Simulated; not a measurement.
MoP (CsCl type), DFT, PBE, norm-conserving pseudopotentials, the program's default files, scalar-relativistic, on 1 thread of Arm Neoverse V2 (shared host).

Command: `dft run input.yaml --threads 1 --pin off --max-ram 2048MiB --backend cpu --events-out ev --progress --plain --runs-dir out`

```yaml
crystal:
  lattice:
    - [2.8341286544, 0.0, 0.0]
    - [0.0, 2.8341286544, 0.0]
    - [0.0, 0.0, 2.8341286544]
  atoms:
    - { symbol: Mo, position: [0.0, 0.0, 0.0] }
    - { symbol: P, position: [0.5, 0.5, 0.5] }
kpoints:
  mp_grid: { grid: [13, 13, 13] }
scf:
  occupations: { method: fermi_dirac, width: 0.08 }
hamiltonian:
  xc: pbe
  pseudopotentials: { kind: nc }
output:
  forces: true
  stress: true
  eigenvalues: true
```

Problem. How large is the problem that the program sets up?

Solution. 84 irreducible k-points, 1863 plane waves at Γ, 14 bands.

Problem. About how long does it take?

Solution. 4.6 s of wall time for 6 SCF iterations. Times on shared machines scatter by tens of per cent.
